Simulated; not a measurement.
CaNiGeH: relaxation

input.yaml:

```yaml
crystal:
  lattice:
    - [4.072411, 0.018097, 0.028239]
    - [0.018097, 4.053726, -0.017251]
    - [0.054768, -0.033458, 7.769136]
  atoms:
    - { symbol: Ca, position: [0.219323, 0.257953, 0.132301], spin: 0.0 }
    - { symbol: Ca, position: [0.754264, 0.687105, 0.852032], spin: 0.0 }
    - { symbol: Ni, position: [0.748656, 0.278657, 0.479021], spin: 2.0 }
    - { symbol: Ni, position: [0.229097, 0.732125, 0.523337], spin: 2.0 }
    - { symbol: Ge, position: [0.259215, 0.298786, 0.656581], spin: 0.0 }
    - { symbol: Ge, position: [0.744496, 0.774062, 0.323115], spin: 0.0 }
    - { symbol: H, position: [0.728177, 0.266231, 0.017108], spin: 0.0 }
    - { symbol: H, position: [0.280637, 0.786076, 0.005913], spin: 0.0 }
kpoints:
  mp_grid: { grid: [5, 5, 3], shift: [0.0, 0.5, 0.5] }
magnetization:
  spin_polarized: true
scf:
  occupations: { method: fermi_dirac }
  lower_state_search: "off"
hamiltonian:
  pseudopotentials: { kind: paw }
  xc: r2scan
  hubbard: { projectors: atomic, sites: [{ species: Ni, l: d, u_eff: 2.01 }] }
basis:
  ecutwfc: 500
  fft_grid_basis: typed
relax:
  max_steps: 40
  cell: { p_target: 0.0 }
output:
  forces: true
  stress: true
  eigenvalues: true
  bader: false
  populations: true
  elf: true
  write_potential: true
  volumetric_format: npy
  dos:
    e_range: [-12, 8]
    de: 0.05
    projected: { site_lists: { Ca: [Ca], Ge: [Ge], H: [H], Ni: [Ni] } }
  write_density: true
checkpoint:
  read: saved_state
```

The command:

```bash
dft run input.yaml --threads 2 --pin off --max-ram 4096MiB --backend cpu --events-out ev --progress --plain --runs-dir out
```

Origin of the cell: a strained cell with displaced atoms, so it need not be a known compound.

The smearing width isn't typed, so it takes its default of 0.1 eV.

The saved state is a converged single point of the same cell.

Steps («new basis» is an SCF on plane waves selected anew at the same cell):

| step | ΔF (meV/atom) | max force component (eV/Å) | P (GPa) | volume (Å³) | SCF iterations | step was |
| --- | --- | --- | --- | --- | --- | --- |
| 1 | 0.0 | 3.522 | -2.50 | 128.25 | 24 | accepted |
| 2 | -124.9 | 1.382 | -2.77 | 125.66 | 14 | accepted |
| 3 | -166.4 | 0.061 | 0.04 | 122.21 | 13 | accepted |
| 4 | -166.4 | 0.036 | 0.06 | 122.34 | 12 | rejected |
| 5 | -166.6 | 0.029 | 0.04 | 122.37 | 15 | accepted |
| 6 | -166.7 | 0.006 | -0.01 | 122.49 | 11 | accepted |
| 7 | -166.5 | 0.006 | -0.02 | 122.49 | 10 | new basis |

The starting structure.

Space group P1 (No. 1); the run's cell has a = 4.073 Å, b = 4.054 Å, c = 7.769 Å, α = 90.49°, β = 89.20°, γ = 89.49°. Shortest distances: Ge–Ni 2.05 Å, Ca–H 2.15 Å, H–H 2.68 Å, Ni–Ni 2.72 Å, Ca–Ge 2.97 Å, Ge–H 3.12 Å.

After:

Space group Pmmn (No. 59); the run's cell has a = 3.963 Å, b = 3.978 Å, c = 7.771 Å, α = 90.01°, β = 89.98°, γ = 89.99°. Shortest distances: Ge–Ni 2.31 Å, Ca–H 2.31 Å, Ni–Ni 2.81 Å, H–H 2.81 Å, Ca–Ge 3.19 Å, Ca–Ni 3.34 Å.

```
CELL_PARAMETERS angstrom
3.96263 0.00053 0.00075
0.00046 3.97796 -0.00025
0.00084 -0.00023 7.77067
ATOMIC_POSITIONS crystal
Ca 0.24550 0.26010 0.15155
Ca 0.74547 0.76016 0.84581
Ni 0.74570 0.26004 0.49743
Ni 0.24524 0.76021 0.49993
Ge 0.24568 0.26023 0.65043
Ge 0.74533 0.76001 0.34693
H 0.74554 0.26017 0.99874
H 0.24541 0.76008 0.99859
```

| Property | Result |
| --- | --- |
| Free energy lowered by | 166.5 meV/atom |
| Volume change | -4.49 % |
| Final pressure | -0.02 GPa |
| Relaxation steps listed | 7 |
| Gap on the mesh | none (metal) |

Caveats: a starting moment was lost; no moments, though an odd count or open d shells may carry them; the k mesh is coarse if the cell is a metal.

Time: 16 min on 2 threads of Arm Neoverse V2, on a shared host, peak memory 1.1 GiB, from a saved density.
